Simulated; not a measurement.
# ZrO2: the band gap up the ladder of functionals

The task here is to estimate one member of a computed series from the others.

Program: an electronic-structure code. PAW datasets, plane waves. No spin polarisation and no zero-point or thermal motion; the cell was built from a prototype and may be hypothetical.

**Starting point**

The cell was relaxed beforehand with r2SCAN.

The symmetry is I4_1/amd (No. 141, tetragonal); conventional cell a = 4.014 Å, c = 10.695 Å, 14.36 Å³ an atom. Around Zr lie 6 O at 2.07–2.15 Å; around O lie 3 Zr at 2.07–2.15 Å.

Structure file:

```xyz
6
Lattice="-2.0070 2.0070 5.3475 2.0070 -2.0070 5.3475 2.0070 2.0070 -5.3475" Properties=species:S:1:pos:R:3 pbc="T T T"
Zr    0.0000    0.0000    0.0000
Zr    0.0000    2.0070    2.6737
O     0.0000    2.0070    4.8274
O     0.0000    0.0000    2.1537
O     0.0000    2.0070    0.5200
O     0.0000    0.0000    8.5412
```

The first run:

input.yaml

```yaml
crystal:
  lattice:
    - [-2.006959894, 2.006959894, 5.3474582335]
    - [2.006959894, -2.006959894, 5.3474582335]
    - [2.006959894, 2.006959894, -5.3474582335]
  atoms:
    - { symbol: Zr, position: [0.0, 0.0, 0.0] }
    - { symbol: Zr, position: [0.75, 0.25, 0.5] }
    - { symbol: O, position: [0.9513746424, 0.4513746424, 0.5] }
    - { symbol: O, position: [0.2013746424, 0.2013746424, 0.0] }
    - { symbol: O, position: [0.5486253576, 0.0486253576, 0.5] }
    - { symbol: O, position: [0.7986253576, 0.7986253576, 0.0] }
kpoints:
  mp_grid: { grid: [10, 10, 10] }
  band_path:
    path:
      - [[0.0, 0.0, 0.0], [-1.75245030022e-17, 1.75245030022e-17, 0.5], [0.25, 0.25, 0.25], [-1.747577317669e-17, 0.5, 1.747577317669e-17], [0.0, 0.0, 0.0], [0.5, 0.5, -0.5], [0.2852145865736, 0.7147854134264, -0.2852145865736]]
      - [[-0.2852145865736, 0.2852145865736, 0.2852145865736], [0.0, 0.0, 0.0]]
      - [[-1.75245030022e-17, 1.75245030022e-17, 0.5], [-0.07042917314726, 0.07042917314726, 0.5]]
      - [[0.5, 0.5, -0.07042917314726], [0.5, 0.5, -0.5]]
    npoints: 10
hamiltonian:
  xc: pbe
scf:
  occupations: { method: fermi_dirac, width: 0.02 }
  n_extra_bands: 5
output:
  forces: true
  stress: true
  eigenvalues: true
```

Launch:

```
> dft run input.yaml --threads 2 --pin off --max-ram 20275MiB --backend cpu --events-out ev --progress --plain --runs-dir out
```

Among the steps run: PBE band path; Single point with r2SCAN; Single point with HSE06; PBE+SOC at the same geometry; Single point with PBE0.

One of the session's tables, all rows but one given; the rest of the session is left out.

| level | gap (eV) |
| --- | --- |
| PBE | 3.94 |
| r2SCAN | ? |
| HSE06 | 5.55 |
| PBE+SOC | 3.94 |
| PBE0 | 6.30 |

Q: Estimate the row for r2SCAN from the others.

The run gave: gap (eV): 4.49. In the column «gap (eV)» it lies between PBE+SOC (3.94) and HSE06 (5.55).

Meshes: PBE 10×10×10, r2SCAN 10×10×10, HSE06 6×6×6, PBE+SOC 10×10×10, PBE0 6×6×6

The gap runs from 3.94 eV (PBE) to 6.30 eV (PBE0). PBE reaches 71 % of the HSE06 value, and r2SCAN 81 %. PBE0 lies 0.75 eV above HSE06, which differs from it by screening the long-range exchange.

Limits of these values: Warnings in the runs' records: stress scf threshold loose, stress exchange threshold loose.

Run times: 5 timed runs behind this (inputs of 6 atoms) took 7.1 to 69 s of wall time each (median 22 s), on 2 threads of AMD EPYC 7R13 (Zen 3), plus one NVIDIA H100 GPU for 3 of the runs. Of these: PBE band structure, 7.1 s on 2 threads; r2SCAN single point, 13 s on 2 threads; PBE0 single point, 69 s on one NVIDIA H100 GPU, with 2 threads; HSE06 single point, 69 s on one NVIDIA H100 GPU, with 2 threads. This isn't a like-for-like benchmark. The hosts were shared, so the times are rough. The program was a development build.
